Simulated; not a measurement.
All numbers below come from DFT PBE, scalar-relativistic, plane waves, PAW. Several structures of Ag3BiAs were relaxed, and the powder pattern of one of them was computed from 10° to 70° in 2θ (λ = 1.5406 Å; lines under 1 % are left out).

Cu Kα1 powder pattern (kinematic, no thermal factors).
2θ (°) (relative intensity): 22.22 (37), 26.73 (23), 29.59 (4), 37.32 (100), 38.99 (77), 45.33 (6), 47.90 (5), 49.70 (6), 50.78 (4), 55.07 (32), 61.30 (5), 61.43 (7), 63.41 (5), 65.83 (2), 66.17 (4), 69.53 (31)

Problem. Which structure gives it?
A. Space group P-42_1m (No. 113), tetragonal, a = 6.531 Å, c = 5.330 Å. Ag on a site of symmetry m has 2 As at 2.69 Å, 3 Ag at 2.90–3.00 Å and 3 Bi at 3.01–3.16 Å; around Bi lie 6 Ag at 3.01–3.16 Å, 4 Ag at 3.43 Å and 4 As at 3.64 Å; around As lie 6 Ag at 2.67–2.69 Å and 4 Bi at 3.64 Å; 1 more site not described.
B. Space group P-31m (No. 162), trigonal, a = 5.706 Å, c = 7.724 Å. Ag has 1 As at 2.62 Å, 1 Ag at 2.69 Å, 6 Ag at 3.07–3.21 Å and 2 Bi at 3.22 Å; Bi is surrounded by 6 Ag at 3.22 Å, 3 Bi at 3.29 Å and 6 As at 3.53 Å; As is surrounded by 1 As at 2.53 Å, 3 Ag at 2.62 Å and 6 Bi at 3.53 Å.
C. Space group P-6m2 (No. 187), hexagonal, a = 4.616 Å, c = 6.032 Å. Around Ag on a site of symmetry 3m lie 5 Ag at 2.97–3.07 Å, 3 Bi at 3.05 Å and 3 As at 3.07 Å; around Bi lie 8 Ag at 3.02–3.05 Å; As has 3 Ag at 2.67 Å and 6 Ag at 3.07 Å; 1 more site not described.

Solution. C. Its strongest line, at 2θ = 37.32°, has d = λ/(2 sin θ) = 2.408 Å and is the (1 0 2) reflection of the conventional P-6m2 cell with a = 4.616 Å, c = 6.032 Å. The others have their strongest lines at 39.0° (A); 33.5° (B).

The cells needn't be stable.
